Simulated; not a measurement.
Elements on the sites of an ideal diamond lattice, at a guessed lattice constant:

```
CELL_PARAMETERS angstrom
-6.64692 -6.64692 0.00000
0.00000 6.64692 6.64692
-6.64692 6.64692 -6.64692
ATOMIC_POSITIONS crystal
Ge 0.16667 0.33333 0.33333
Ge 0.66667 0.83333 0.33333
Ge 0.50000 0.50000 0.25000
Sn 0.50000 0.00000 0.00000
Sn 0.33333 0.16667 0.66667
Sn 0.50000 0.50000 0.00000
Sn 0.00000 0.50000 0.00000
Sn 0.83333 0.66667 0.66667
Sn 0.16667 0.83333 0.33333
Sn 0.83333 0.16667 0.91667
Sn 0.66667 0.33333 0.58333
Sn 0.16667 0.33333 0.58333
Sn 0.00000 0.50000 0.25000
Sn 0.83333 0.66667 0.91667
Sn 0.66667 0.83333 0.58333
Sn 0.16667 0.83333 0.58333
Sn 0.50000 0.00000 0.25000
Sn 0.00000 0.00000 0.25000
Pb 0.00000 0.00000 0.00000
Pb 0.83333 0.16667 0.66667
Pb 0.66667 0.33333 0.33333
Pb 0.33333 0.66667 0.66667
Pb 0.33333 0.16667 0.91667
Pb 0.33333 0.66667 0.91667
```

Cell and atoms were relaxed without symmetry on coarser meshes and computed once more. Theory: DFT PBE, scalar-relativistic, plane waves, PAW.

Settings: cutoff 420 eV, Γ-centred mesh 4×4×3 on the computed 24-atom cell, Gaussian smearing of 0.10 eV; no spin polarisation.

The relaxation ran on 2×2×1 (shifted) k points with a smearing of 0.1 eV, from sites shaken by 0.02 Å.

**Question.** What does the relaxation give?

**Answer.** A volume of 36.19 Å³/atom and no gap on the mesh. It lies 0.13 eV/atom above the elements' standard states (static lattices, no corrections for gases). The atoms leave their sites by 0.25 Å (root mean square) and 0.36 Å at most, and the cell stretches by up to 4.3 % at fixed volume.

```
CELL_PARAMETERS angstrom
-6.79359 -6.36357 0.09548
-0.09736 6.36545 6.78896
-6.61002 6.27548 -6.60163
ATOMIC_POSITIONS crystal
Ge 0.19012 0.33017 0.33243
Ge 0.67206 0.81022 0.33737
Ge 0.48527 0.51920 0.25225
Sn 0.51589 0.98451 0.01256
Sn 0.33926 0.16425 0.68094
Sn 0.49826 0.51098 0.01005
Sn 0.00335 0.49055 0.01217
Sn 0.83735 0.65783 0.67947
Sn 0.16418 0.83807 0.31939
Sn 0.82139 0.18039 0.90118
Sn 0.65193 0.34487 0.57365
Sn 0.17815 0.32575 0.57489
Sn 0.01718 0.49105 0.26980
Sn 0.83261 0.66094 0.93833
Sn 0.67649 0.82367 0.57940
Sn 0.15441 0.84800 0.57741
Sn 0.51181 0.98175 0.27092
Sn 0.98684 0.01247 0.25316
Pb 0.98717 0.00767 0.99124
Pb 0.83123 0.17141 0.63575
Pb 0.65622 0.34313 0.31067
Pb 0.33104 0.67028 0.63555
Pb 0.34368 0.16559 0.94684
Pb 0.32529 0.66664 0.90348
```

The final mesh leaves forces up to 0.22 eV/Å and stresses up to 0.9 GPa: the relaxation ran on a coarser mesh, so the cell's shape, its bonds and its energy belong partly to that mesh.

Spin-orbit coupling is left out, which matters for the bands of heavy elements.

Cost: 2 runs of about 29 core-minutes in all (earlier runs that led there not counted), on Arm Neoverse V2 (shared hosts).